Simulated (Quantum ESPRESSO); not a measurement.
# SrO (Fm-3m): zone-centre phonons, part 2 of 5

Which modes does SrO (Fm-3m) have at the zone centre?

Quantum ESPRESSO 7.5; DFT PBE, scalar-relativistic, plane waves, GBRV ultrasoft pseudopotentials.

So far. Step 2 (A first look): A gap of 3.3 eV opens on this mesh, so the crystal is taken as an insulator; the start stands at 3.3 GPa. Step 4 (Self-consistent run for the response): The cell stands at -0.08 GPa, close enough for phonons.

The database entry behind the starting cell differs from later determinations by our own check (about 0.5 % short), so it need not match the best structure at ambient conditions.

## Step 5: Linear response at Γ

At q = 0 one unit cell holds all displacements; symmetry groups them into irreducible representations that are solved one by one. The response to a field gives ε∞ and the Born charges, which polar modes need.

Contents of ph.in:

```
phonons
&INPUTPH
  prefix = 'x'
  outdir = './tmp'
  fildyn = 'g.dyn'
  tr2_ph = 1.0d-18
  epsil  = .true.
/
0.000000000000 0.000000000000 0.000000000000
```

Run with:

```console
OMP_NUM_THREADS=1 mpirun -n 4 ph.x -nk 4 -in ph.in > ph.out
```

Output:

```text
[banners, grids, parts of the stress and lines that vanish by symmetry left out]
[banner, memory and clock lines left out]
Program PHONON v.7.5

     ./tmp/x.save/

     IMPORTANT: XC functional enforced from input :
     Exchange-correlation= PBE
                           (   1   4   3   4   0   0   0)
     Any further DFT definition will be discarded
     Please, verify this is what you really want

     G-vector sticks info

     Check: negative core charge=   -0.000001

     negative rho (up, down):  6.612E-02 0.000E+00
     Reading collected, re-writing distributed wavefunctions in ./tmp/

     Number and degeneracy of irreps per q-point
       N         xq(1)         xq(2)         xq(3)   N irreps
       1   0.000000000   0.000000000   0.000000000       2
        3   3

     Calculation of q =    0.0000000   0.0000000   0.0000000

     phonons

     bravais-lattice index     =            2
     lattice parameter (alat)  =       9.8192  a.u.
     unit-cell volume          =     236.6819 (a.u.)^3
     number of atoms/cell      =            2
     number of atomic types    =            2
     kinetic-energy cut-off    =      55.0000  Ry
     charge density cut-off    =     440.0000  Ry
     convergence threshold     =      1.0E-18
     beta                      =       0.7000
     number of iterations used =            4
     Exchange-correlation= PBE
                           (   1   4   3   4   0   0   0)

     celldm(1)=    9.81917  celldm(2)=    0.00000  celldm(3)=    0.00000
     celldm(4)=    0.00000  celldm(5)=    0.00000  celldm(6)=    0.00000

     crystal axes: (cart. coord. in units of alat)
               a(1) = ( -0.5000  0.0000  0.5000 )
               a(2) = (  0.0000  0.5000  0.5000 )
               a(3) = ( -0.5000  0.5000  0.0000 )

     reciprocal axes: (cart. coord. in units 2 pi/alat)
               b(1) = ( -1.0000 -1.0000  1.0000 )
               b(2) = (  1.0000  1.0000  1.0000 )
               b(3) = ( -1.0000  1.0000 -1.0000 )

     Atoms inside the unit cell:

     Cartesian axes

     site n.  atom      mass           positions (alat units)
        1  Sr     87.6200   tau(    1) = (   -0.50000    0.50000    0.50000  )
        2  O      15.9990   tau(    2) = (    0.00000    0.00000    0.00000  )

     Computing dynamical matrix for
                    q = (   0.0000000   0.0000000   0.0000000 )

     49 Sym.Ops. (with q -> -q+G )

     G cutoff = 1074.5903  (  36685 G-vectors)     FFT grid: ( 48, 48, 48)
     G cutoff =  537.2951  (  13107 G-vectors)  smooth grid: ( 36, 36, 36)
     number of k points=    29
                       cart. coord. in units 2pi/alat
        k(    1) = (   0.0000000   0.0000000   0.0000000), wk =   0.0039062
        k(    2) = (  -0.1250000   0.1250000  -0.1250000), wk =   0.0312500
        k(    3) = (  -0.2500000   0.2500000  -0.2500000), wk =   0.0312500
        [... further k-points left out ...]

     PseudoPot. # 1 for Sr read from file:
     ./pseudo/Sr.upf
     Pseudo is Ultrasoft + core correction, Zval = 10.0
     Using radial grid of  883 points,  6 beta functions with:
                l(1) =   0
                l(2) =   0
                l(3) =   1
                l(4) =   1
                l(5) =   2
                l(6) =   2
     Q(r) pseudized with  6 coefficients,  rinner =    1.400   1.400   1.400
                                                       1.400   1.400

     PseudoPot. # 2 for O  read from file:
     ./pseudo/O.upf
     Pseudo is Ultrasoft + core correction, Zval =  6.0
     Using radial grid of  737 points,  5 beta functions with:
                l(1) =   0
                l(2) =   0
                l(3) =   1
                l(4) =   1
                l(5) =   2
     Q(r) pseudized with  8 coefficients,  rinner =    0.900   0.900   0.900
                                                       0.900   0.900

     Mode symmetry, O_h (m-3m)  point group:

     Electric field:
     Dielectric constant
     Born effective charges as d Force / d E

     Atomic displacements:
     There are    2 irreducible representations

     Representation     1      3 modes -  To be done

     Representation     2      3 modes -  To be done

     Alpha used in Ewald sum =   2.8000

     negative rho (up, down):  6.612E-02 0.000E+00

     Electric Fields Calculation

      iter #   1   av.it.:   6.0
      thresh= 1.000E-02 alpha_mix =  0.700 |ddv_scf|^2 =  1.488E-08

      iter #   2   av.it.:  11.8
      thresh= 1.220E-05 alpha_mix =  0.700 |ddv_scf|^2 =  1.070E-09

      iter #   3   av.it.:  11.6
      thresh= 3.271E-06 alpha_mix =  0.700 |ddv_scf|^2 =  1.225E-10

      iter #   4   av.it.:  11.5
      thresh= 1.107E-06 alpha_mix =  0.700 |ddv_scf|^2 =  2.622E-12

      iter #   5   av.it.:  11.4
      thresh= 1.619E-07 alpha_mix =  0.700 |ddv_scf|^2 =  3.344E-14

      iter #   6   av.it.:  11.9
      thresh= 1.829E-08 alpha_mix =  0.700 |ddv_scf|^2 =  3.634E-16

      iter #   7   av.it.:  11.1
      thresh= 1.906E-09 alpha_mix =  0.700 |ddv_scf|^2 =  3.470E-17

      iter #   8   av.it.:  11.8
      thresh= 5.891E-10 alpha_mix =  0.700 |ddv_scf|^2 =  9.112E-20

     End of electric fields calculation

          Dielectric constant in cartesian axis

          (       3.778403838       0.000000000       0.000000000 )
          (      -0.000000000       3.778403838       0.000000000 )
          (       0.000000000      -0.000000000       3.778403838 )

          Effective charges (d Force / dE) in cartesian axis without acoustic sum rule applied (asr)

           atom    1  Sr    Mean Z*:        2.43612
      Ex  (        2.43612        0.00000        0.00000 )
      Ey  (        0.00000        2.43612        0.00000 )
      Ez  (        0.00000        0.00000        2.43612 )
           atom    2  O     Mean Z*:       -2.43590
      Ex  (       -2.43590       -0.00000       -0.00000 )
      Ey  (       -0.00000       -2.43590        0.00000 )
      Ez  (       -0.00000        0.00000       -2.43590 )

          Effective charges Sum: Mean:        0.00022
              0.00022       -0.00000        0.00000
             -0.00000        0.00022        0.00000
              0.00000        0.00000        0.00022

          Effective charges (d Force / dE) in cartesian axis with asr applied:
           atom    1  Sr    Mean Z*:        2.43601
      E*x (        2.43601        0.00000        0.00000 )
      E*y (        0.00000        2.43601        0.00000 )
      E*z (        0.00000        0.00000        2.43601 )
           atom    2  O     Mean Z*:       -2.43601
      E*x (       -2.43601       -0.00000       -0.00000 )
      E*y (       -0.00000       -2.43601       -0.00000 )
      E*z (       -0.00000       -0.00000       -2.43601 )

     Representation #   1 modes #   1   2   3

     Self-consistent Calculation

      iter #   1   av.it.:   6.4
      thresh= 1.000E-02 alpha_mix =  0.700 |ddv_scf|^2 =  3.848E-07

      iter #   2   av.it.:  12.3
      thresh= 6.203E-05 alpha_mix =  0.700 |ddv_scf|^2 =  6.905E-09

      iter #   3   av.it.:  12.4
      thresh= 8.309E-06 alpha_mix =  0.700 |ddv_scf|^2 =  9.534E-11

      iter #   4   av.it.:  12.4
      thresh= 9.764E-07 alpha_mix =  0.700 |ddv_scf|^2 =  2.289E-12

      iter #   5   av.it.:  11.6
      thresh= 1.513E-07 alpha_mix =  0.700 |ddv_scf|^2 =  6.128E-15

      iter #   6   av.it.:  12.4
      thresh= 7.828E-09 alpha_mix =  0.700 |ddv_scf|^2 =  1.263E-16

[...]
End of self-consistent calculation

     Convergence has been achieved

     Representation #   2 modes #   4   5   6

     Self-consistent Calculation

[...]
iter #   2   av.it.:  12.3
      thresh= 5.367E-05 alpha_mix =  0.700 |ddv_scf|^2 =  1.541E-08

      iter #   3   av.it.:  12.4
      thresh= 1.241E-05 alpha_mix =  0.700 |ddv_scf|^2 =  3.168E-10

      iter #   4   av.it.:  12.3
      thresh= 1.780E-06 alpha_mix =  0.700 |ddv_scf|^2 =  6.459E-13

      iter #   5   av.it.:  12.0
      thresh= 8.037E-08 alpha_mix =  0.700 |ddv_scf|^2 =  2.255E-14

      iter #   6   av.it.:  12.0
      thresh= 1.502E-08 alpha_mix =  0.700 |ddv_scf|^2 =  2.580E-16

      iter #   7   av.it.:  12.2
      thresh= 1.606E-09 alpha_mix =  0.700 |ddv_scf|^2 =  1.083E-17

      iter #   8   av.it.:  12.3
      thresh= 3.291E-10 alpha_mix =  0.700 |ddv_scf|^2 =  1.611E-19

     End of self-consistent calculation

     Convergence has been achieved

     Number of q in the star =    1
     List of q in the star:
          1   0.000000000   0.000000000   0.000000000

          Dielectric constant in cartesian axis

          (       3.778403838       0.000000000       0.000000000 )
          (      -0.000000000       3.778403838       0.000000000 )
          (       0.000000000      -0.000000000       3.778403838 )

          Effective charges (d Force / dE) in cartesian axis without acoustic sum rule applied (asr)

           atom    1  Sr    Mean Z*:        2.43612
      Ex  (        2.43612        0.00000        0.00000 )
      Ey  (        0.00000        2.43612        0.00000 )
      Ez  (        0.00000        0.00000        2.43612 )
           atom    2  O     Mean Z*:       -2.43590
      Ex  (       -2.43590       -0.00000       -0.00000 )
      Ey  (       -0.00000       -2.43590        0.00000 )
      Ez  (       -0.00000        0.00000       -2.43590 )

          Effective charges Sum: Mean:        0.00022
              0.00022       -0.00000        0.00000
             -0.00000        0.00022        0.00000
              0.00000        0.00000        0.00022

          Effective charges (d Force / dE) in cartesian axis with asr applied:
           atom    1  Sr    Mean Z*:        2.43601
      E*x (        2.43601        0.00000        0.00000 )
      E*y (        0.00000        2.43601        0.00000 )
      E*z (        0.00000        0.00000        2.43601 )
           atom    2  O     Mean Z*:       -2.43601
      E*x (       -2.43601       -0.00000       -0.00000 )
      E*y (       -0.00000       -2.43601       -0.00000 )
      E*z (       -0.00000       -0.00000       -2.43601 )

     Diagonalizing the dynamical matrix

     q = (    0.000000000   0.000000000   0.000000000 )

 **************************************************************************
     freq (    1) =       0.029859 [THz] =       0.995992 [cm-1]
     freq (    2) =       0.029859 [THz] =       0.995992 [cm-1]
     freq (    3) =       0.029859 [THz] =       0.995992 [cm-1]
     freq (    4) =       5.694230 [THz] =     189.939054 [cm-1]
     freq (    5) =       5.694230 [THz] =     189.939054 [cm-1]
     freq (    6) =       5.694230 [THz] =     189.939054 [cm-1]
 **************************************************************************

     Mode symmetry, O_h (m-3m)  point group:

     freq (   1-   3) =          1.0  [cm-1]   --> T_1u G_15  G_4- I
     freq (   4-   6) =        189.9  [cm-1]   --> T_1u G_15  G_4- I
```

It took 98 s on 4 MPI ranks of Arm Neoverse V1, shared host.

This step gave:

```yaml
miss_of_the_charge_sum_rule: 2.20e-4 e
largest_acoustic_frequency_at_the_zone_centre_before_the_sum_rule: 1 cm⁻¹
highest_optical_zone_centre_mode_no_lo_to_term: 189.9 cm⁻¹
lowest_optical_zone_centre_mode: 189.9 cm⁻¹
mean_high_frequency_dielectric_constant: 3.778
largest_born_charge_in_size_third_of_the_trace: 2.436 e
```

Born charge (rows field, columns displacement), before the sum rule (e), principal values of the symmetric part by kind of site:

```tsv
atom	atoms with these values	low	middle	high	mean
Sr1	1	2.44	2.44	2.44	2.44
O2	1	-2.44	-2.44	-2.44	-2.44
```

In full for O2:

```
-2.44  0.00  0.00
 0.00 -2.44  0.00
 0.00  0.00 -2.44
```

High-frequency dielectric tensor:

```
3.78 0.00 0.00
0.00 3.78 0.00
0.00 0.00 3.78
```

The acoustic modes at Γ come out as far as 1.0 cm⁻¹ from zero, where they should vanish, a small numerical error; the Born charges miss their sum rule by 2.2e-4 e, which is good.

## Step 6: Modes with the sum rule

A rigid shift of the crystal must cost nothing, but grids and finite bases break this; the acoustic sum rule is imposed before the matrix is diagonalised again. With Born charges the intensities follow, and the static dielectric tensor.

Contents of dynmat.in:

```
&INPUT
  fildyn = 'g.dyn'
  asr    = 'simple'
  fileig = 'dynmat.eig'
  lperm  = .true.
/
```

Run with:

```console
dynmat.x -in dynmat.in > dynmat.out
```

Output:

```text
[banner, memory and clock lines left out]
Program DYNMAT v.7.5

     Reading Dynamical Matrix from file g.dyn
     ...Force constants read
     ...epsilon and Z* read
     A direction for q was not specified:TO-LO splitting will be absent

     Polarizability (A^3 units)
     multiply by 0.519175 for Clausius-Mossotti correction
         7.754501   -0.000000    0.000000
         0.000000    7.754501   -0.000000
         0.000000    0.000000    7.754501

     IR activities are in (D/A)^2/amu units

# mode   [cm-1]    [THz]      IR
    1     -0.00   -0.0000    0.0000
    2     -0.00   -0.0000    0.0000
    3     -0.00   -0.0000    0.0000
    4    189.92    5.6937   10.1197
    5    189.92    5.6937   10.1197
    6    189.92    5.6937   10.1197

Electronic dielectric permittivity tensor (relative, adimensional)
         3.778404   -0.000000    0.000000
         0.000000    3.778404   -0.000000
         0.000000    0.000000    3.778404

 ... with zone-center polar mode contributions
        20.839373   -0.000000    0.000000
        -0.000000   20.839373    0.000000
         0.000000    0.000000   20.839373
```

It took 0.46 s on 1 thread.

Numbers from this step:

- mean static dielectric constant: 20.84

Unit eigenvectors of the mass-weighted matrix after the sum rule; no LO-TO term. The modes at Γ (shares of kinetic energy by element, %):

```tsv
mode	frequency (cm⁻¹)	symmetry	Sr %	O %
1	0.0	acoustic	85	15
2	0.0	acoustic	85	15
3	0.0	acoustic	85	15
4	189.9	T1u	15	85
5	189.9	T1u	15	85
6	189.9	T1u	15	85
```

Displacements in mode 5 (189.9 cm⁻¹), the largest set to 1:
```
Sr1  0.00  0.00 -0.18
O2   0.00  0.00  1.00
```

Degenerate modes summed, no LO-TO term. Infrared lines, with heights relative to the strongest:

```tsv
position (cm⁻¹)	lines merged	label	IR intensity, relative
190	3	T1u	100
```

Static dielectric tensor (ions relaxed, fixed cell):

```
20.84  0.00  0.00
 0.00 20.84  0.00
 0.00  0.00 20.84
```

The rule moves no optical mode by more than 0.1 cm⁻¹.

[end of part 2 of 5]

[Host names and launcher messages were left out of these logs when they were recorded.]

[Logs are printed without paths, hosts, clocks, repeated set-up lines and the standing remarks that a program may print on its own settings, such as how far it seeks lower states.]

[Hosts, paths, dates, database ids (printed as entryN), source tags and the programs' standing remarks are cut or masked in the printed files.]
